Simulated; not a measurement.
**N started on a Ti site next to Ti started in the widest void in anatase TiO2, 109 atoms, charge −1**

All numbers come from an electronic-structure code (PAW, plane waves, no spin–orbit coupling) at the single k point (¼, ¼, ¼) without its symmetry partners. The atoms were relaxed with PBEsol in a fixed cell; other functionals are single points on those atoms unless said otherwise. The valence top and gap of the host come from its small cell on a dense mesh, with the band extrema sought between the mesh points, lined up by the mean potential, PBEsol gap 2.10 eV, r²SCAN gap 2.54 eV. The charge correction uses an assumed dielectric constant of 40.

Relaxed structure:

```
CELL_PARAMETERS angstrom
11.31128 0.00001 -0.00003
0.00001 11.31128 -0.00003
-0.00002 -0.00002 9.54839
ATOMIC_POSITIONS crystal
Ti 0.00061 0.99979 0.99932
Ti 0.00443 0.33404 0.00136
Ti 0.99993 0.66764 0.99832
Ti 0.33167 0.99927 0.99950
Ti 0.33302 0.33286 0.00478
Ti 0.33302 0.66890 0.99596
Ti 0.66612 0.99732 0.99542
Ti 0.66532 0.33060 0.98277
Ti 0.66021 0.66861 0.98536
Ti 0.00073 0.16674 0.24645
Ti 0.00577 0.50138 0.24678
Ti 0.99962 0.83390 0.24804
Ti 0.33376 0.16585 0.24724
Ti 0.34523 0.50450 0.24244
Ti 0.33239 0.83343 0.24807
Ti 0.66446 0.15534 0.24836
Ti 0.66310 0.51295 0.23988
Ti 0.66377 0.83152 0.24890
Ti 0.16605 0.99996 0.74893
Ti 0.17039 0.33562 0.74778
Ti 0.16004 0.66884 0.74760
Ti 0.49794 0.98977 0.75209
Ti 0.49603 0.33531 0.75623
Ti 0.48496 0.64613 0.73367
Ti 0.83418 0.99886 0.75209
Ti 0.84103 0.33457 0.75493
Ti 0.82895 0.66681 0.75239
Ti 0.16721 0.16667 0.50163
Ti 0.16898 0.50146 0.49899
Ti 0.16573 0.83294 0.49787
Ti 0.48954 0.15055 0.50960
Ti 0.49891 0.82582 0.49996
Ti 0.84096 0.15815 0.49999
Ti 0.84379 0.51153 0.49377
Ti 0.83381 0.83359 0.49557
Ti 0.65128 0.34541 0.45831
O 0.00112 0.00072 0.20615
O 0.00080 0.33363 0.20613
O 0.00582 0.66763 0.20705
O 0.33223 0.99921 0.20730
O 0.33701 0.33361 0.20968
O 0.32916 0.66924 0.20044
O 0.66726 0.99614 0.20592
O 0.66360 0.33428 0.26335
O 0.67070 0.67079 0.19740
O 0.00050 0.17484 0.46015
O 0.00407 0.49235 0.45963
O 0.99839 0.83888 0.45534
O 0.33221 0.16364 0.45915
O 0.33673 0.54473 0.45761
O 0.33223 0.82728 0.45692
O 0.66459 0.16893 0.46355
O 0.67422 0.50469 0.45260
O 0.66634 0.82549 0.45415
O 0.99953 0.16752 0.04198
O 0.00239 0.50066 0.04181
O 0.99579 0.83399 0.04017
O 0.32833 0.16578 0.04426
O 0.33270 0.50000 0.03839
O 0.33208 0.83483 0.03916
O 0.67220 0.17309 0.05330
O 0.66829 0.49136 0.04189
O 0.66560 0.83431 0.03336
O 0.99960 0.99892 0.79083
O 0.00350 0.33411 0.78777
O 0.99761 0.66472 0.79155
O 0.33221 0.99292 0.79192
O 0.33345 0.33010 0.79392
O 0.32847 0.66639 0.78672
O 0.66639 0.00044 0.79164
O 0.66921 0.31591 0.79139
O 0.66494 0.66470 0.78456
O 0.16621 0.16681 0.29341
O 0.17333 0.49743 0.29814
O 0.16595 0.83558 0.29168
O 0.49955 0.15922 0.29462
O 0.50299 0.50643 0.26375
O 0.49935 0.83244 0.28705
O 0.83340 0.16109 0.29494
O 0.84087 0.50695 0.28964
O 0.83325 0.83336 0.29010
O 0.16530 0.00143 0.95659
O 0.16730 0.33296 0.95742
O 0.16443 0.66992 0.95505
O 0.49960 0.00313 0.95772
O 0.50005 0.31865 0.96487
O 0.49660 0.66840 0.95329
O 0.83298 0.00434 0.95590
O 0.83690 0.33455 0.95367
O 0.83104 0.66459 0.95452
O 0.16583 0.00099 0.54097
O 0.17928 0.33511 0.54127
O 0.15330 0.66914 0.54213
O 0.50090 0.99083 0.53860
O 0.51105 0.32457 0.54750
O 0.49554 0.65521 0.52070
O 0.82946 0.99892 0.53989
O 0.80910 0.33482 0.53264
O 0.84013 0.66877 0.54043
O 0.16640 0.16698 0.70705
O 0.16936 0.50070 0.70707
O 0.16453 0.83435 0.70634
O 0.49328 0.15505 0.70767
O 0.51716 0.48829 0.76878
O 0.50218 0.82474 0.70208
O 0.84060 0.16794 0.70294
O 0.83453 0.49752 0.70316
O 0.83209 0.83371 0.70647
N 0.43470 0.55213 0.54268
```

Chemical potentials μ are those of reference phases of the elements at zero temperature by the same functional (the usual solids, diamond for C, grey Sn, and the molecules H2, N2, O2, F2, Cl2, Br2 and S8).

```tsv
functional	E(defect) − E(host) − Σ nμ + q·E_VBM (eV)	monopole (eV)	alignment (eV)	formation energy at E_F = VBM (eV)	moment (μB)	wall time, shared host
PBEsol	10.20	0.05	-0.07	10.18	0 (no spin)	30 s on NVIDIA GB200 (relaxation)
```

(1) Estimate the formation energy and moment that r²SCAN gives on these atoms.

r²SCAN one-electron levels near the gap (the ten most localised at most), from the host's valence top, not corrected for the charge's images:

| level (eV) | spin | filling | atoms sharing it | element of the atom with most weight |
| --- | --- | --- | --- | --- |
| -0.26 | both | 2.00 | 46.3 | spread |
| -0.25 | both | 2.00 | 51.2 | spread |
| -0.23 | both | 2.00 | 43.1 | spread |
| -0.22 | both | 2.00 | 36.9 | spread |
| -0.10 | both | 2.00 | 36.3 | spread |
| -0.03 | both | 2.00 | 28.2 | O |
| 0.02 | both | 2.00 | 35.0 | spread |
| 0.42 | both | 2.00 | 7.0 | O |
| 2.37 | both | 2.00 | 5.5 | N |

The charge may sit partly in a band of the host, at the cell's one k point and not at the band edge; then the formation energy is too high and the charge correction doesn't apply as it stands.

The runs had no spin polarisation though PBEsol leaves holes or close levels at the Fermi level; a state of higher spin may be lower.

All elements are taken at their own reference at once; growth conditions shift these energies, within the limits that competing phases set.

One k point and a cell of this size can leave errors of several tenths of an eV in such numbers.

Results:

(1) 11.66 eV at E_F = VBM (11.68 eV before the monopole term 0.05 eV and the alignment -0.07 eV), moment 0 (no spin).
